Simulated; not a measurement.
Theory: DFT PBE, scalar-relativistic, plane waves, PAW. All cells share a 420 eV cutoff and Γ-centred k meshes spaced about 0.3 Å⁻¹ or finer (0.25 for metals, 2π included). No spin polarisation.

These are static total energies at zero pressure.

Two relaxed structures of SiGe₆:

A.

```cif
data_structure
_symmetry_space_group_name_H-M 'I4_1/amd:1'
_symmetry_Int_Tables_number 141
_cell_length_a 4.0395
_cell_length_b 4.0395
_cell_length_c 39.9827
_cell_angle_alpha 90.000
_cell_angle_beta 90.000
_cell_angle_gamma 90.000
_cell_volume 652.43
loop_
_atom_site_label
_atom_site_type_symbol
_atom_site_symmetry_multiplicity
_atom_site_Wyckoff_symbol
_atom_site_fract_x
_atom_site_fract_y
_atom_site_fract_z
_atom_site_occupancy
Si1 Si 4 a 0.00000 0.00000 0.00000 1
Ge1 Ge 8 e 0.00000 0.50000 0.10691 1
Ge2 Ge 8 e 0.50000 0.00000 0.17925 1
Ge3 Ge 8 e 0.50000 0.00000 0.46556 1
```

B.

```cif
data_structure
_symmetry_space_group_name_H-M 'Cmmm'
_symmetry_Int_Tables_number 65
_cell_length_a 5.0050
_cell_length_b 9.6739
_cell_length_c 5.8284
_cell_angle_alpha 90.000
_cell_angle_beta 90.000
_cell_angle_gamma 90.000
_cell_volume 282.20
loop_
_atom_site_label
_atom_site_type_symbol
_atom_site_symmetry_multiplicity
_atom_site_Wyckoff_symbol
_atom_site_fract_x
_atom_site_fract_y
_atom_site_fract_z
_atom_site_occupancy
Si1 Si 2 c 0.50000 0.00000 0.50000 1
Ge1 Ge 8 n 0.50000 0.20458 0.77682 1
Ge2 Ge 4 k 0.00000 0.00000 0.73218 1
```

**Question.** Which is lower in energy, and by how much?

**Answer.** A is lower, by 298 meV/atom. A has Si and Ge ordered on diamond sites, space group I4_1/amd (No. 141), 23.3 Å³/atom and no gap on its mesh; B has space group Cmmm (No. 65), 20.2 Å³/atom and no gap. Counting Ge atoms around Si (those within 1.25 times the shortest such distance or 1.15 times the sum of covalent radii, 1.27 where that leaves under three; a plus sign parts nearer from farther groups), A has Si 4 and B has Si 4+4. The lower one is the more open, so pressure narrows the difference. In A, around Si lie 4 Ge at 2.44 Å; Ge on its first site is surrounded by 4 Ge at 2.48 Å; Ge on its second site has 4 Ge at 2.48–2.49 Å; 1 more site not described. In B, Si has 4 Ge at 2.55 Å and 4 Ge at 2.84 Å; around Ge on a site of symmetry m lie 1 Si at 2.55 Å, 3 Ge at 2.60–2.65 Å, 1 Ge at 2.87 Å and 3 Ge at 3.20–3.23 Å; Ge on a site of symmetry mm2 has 1 Ge at 2.71 Å, 2 Si at 2.84 Å, 2 Ge at 2.87 Å and 5 Ge at 3.12–3.20 Å. Both come from trial cells of a structure search.

Cells relaxed within their symmetry can be saddle points.

Run times: of two of the runs behind this (PBE cell relaxation; inputs of 7 to 14 atoms), the shorter needed 7 min of wall time and the longer 17 min, on one thread of Arm Neoverse V2. Launch command: `dft run input.yaml --threads 1 --pin off --max-ram 2560MiB --backend cpu --events-out ev --progress --plain --runs-dir out`. The hosts were shared, and the program was a development build.
